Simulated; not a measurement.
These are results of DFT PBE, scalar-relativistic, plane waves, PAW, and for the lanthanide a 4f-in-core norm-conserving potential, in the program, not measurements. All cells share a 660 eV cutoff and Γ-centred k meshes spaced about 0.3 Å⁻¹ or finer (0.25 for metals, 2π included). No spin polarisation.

These are static total energies at zero pressure.

Two forms of KPrI4 were relaxed alike.

A. Space group Pmm2 (No. 25), orthorhombic, a = 4.470 Å, b = 9.038 Å, c = 8.813 Å. K is surrounded by 2 I at 3.38 Å, 4 I at 3.92 Å and 1 Pr at 4.06 Å; Pr has 2 I at 3.03 Å, 4 I at 3.28 Å and 1 K at 4.06 Å; I on its first site is surrounded by 2 Pr at 3.28 Å; around I on its second site lie 1 Pr at 3.03 Å and 1 K at 3.38 Å.

B. Space group Amm2 (No. 38), orthorhombic, a = 10.354 Å, b = 8.691 Å, c = 9.035 Å. K is surrounded by 2 I at 3.42 Å; around Pr lie 6 I at 3.12–3.14 Å; I on its first site is surrounded by 1 Pr at 3.12 Å and 1 K at 3.42 Å; around I on its second site lie 2 Pr at 3.13–3.14 Å.

Problem. Which is lower in energy, and by how much?

Solution. B is lower, by 4 meV/atom. A has space group Pmm2 (No. 25), 59.3 Å³/atom and a gap of 2.04 eV on its mesh; B has space group Amm2 (No. 38), 67.8 Å³/atom and a gap of 2.33 eV. Counting I atoms around K and Pr (those within 1.25 times the shortest such distance or 1.15 times the sum of covalent radii, 1.27 where that leaves under three; a plus sign parts nearer from farther groups), A has K 2+4, Pr 6 and B has K 2, Pr 6. Both come from trial cells of a structure search, whose lowest cell (P2/m, 51.3 Å³/atom) lies 105 meV/atom below the lower of the two.

No dispersion correction is applied, so the spacing and binding between layers, chains or molecules are poorly described (Pmm2), and this can change margins and order among such cells. These runs have no spin–orbit coupling, which can matter for I. Kohn–Sham gaps at this level usually fall short of measured ones. The missing spin–orbit coupling can work the other way here. Cells relaxed within their symmetry can be saddle points. Some candidate types were left out of the draw beforehand, so a known form may be missing.

The lanthanide is trivalent by construction, without f bands, f moments or other valences.

Cost: 3 of the runs behind this (PBE cell relaxation; inputs of 6 atoms) took 4.2 to 13 min of wall time each, on one thread of Intel Xeon Platinum 8488C (Sapphire Rapids). Launch command: `dft run input.yaml --threads 1 --pin off --max-ram 2816MiB --backend cpu --events-out ev --progress --plain --runs-dir out`. The hosts were shared, so the times are rough. The program was a development build.
